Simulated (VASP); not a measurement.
Wanted: the native input for a VASP 6.6.1 run.

| Quantity | Value |
| --- | --- |
| Task | electric field gradients |
| Functional | PBE |
| Potentials or basis | VASP PAW PBE potentials, release 64 (Mg) |
| Cutoff | 520 eV |
| k mesh | 13 × 13 × 13 |
| Occupations | fermi-dirac, width 0.08 eV |
| Spin | no spin polarisation |
| Dipole correction | no |
| Further INCAR settings | ALGO = Normal; EDIFF = 1e-08; NBANDS = 7 |

The structure of Mg lies in POSCAR:

```
Mg
1.0
    0.0000000000      2.2154303148      2.2154303148
    2.2154303148      0.0000000000      2.2154303148
    2.2154303148      2.2154303148      0.0000000000
Mg
1
Direct
    0.0000000000      0.0000000000      0.0000000000
```

This isn't the form of Mg at room conditions, which is hcp.

The cell isn't the ideal one: volume scaled by 0.9405, crystal datasets.

One way to write it, as run:

INCAR

```
SYSTEM = Mg
PREC = Accurate ; ENCUT = 520
EDIFF = 1E-8 ; ISMEAR = -1
SIGMA = 0.08 ; LREAL = .False.
LASPH = .True. ; NELM = 80
ALGO = Normal ; ISIF = 2
LWAVE = .False. ; LCHARG = .False.
GGA = PE ; LEFG = .True.
NBANDS = 7
```

KPOINTS

```
Automatic mesh
0
Gamma
  13 13 13
  0 0 0
```

Potentials or basis: VASP PAW PBE potentials, release 64 (Mg).

Launch:

```sh
$ cat potpaw_PBE.64/Mg/POTCAR > POTCAR
$ mpirun -np 1 vasp_std > vasp.out
```

It gave:

```
Pressure               : 2.4 GPa
Band gap on the k mesh : none (metal or under the smearing width)
```

It took 8.3 s on 1 thread of Intel(R) Xeon(R) Platinum 8259CL CPU @ 2.50GHz (Skylake/Cascade Lake), on a shared host, peak memory 0.14 GiB.
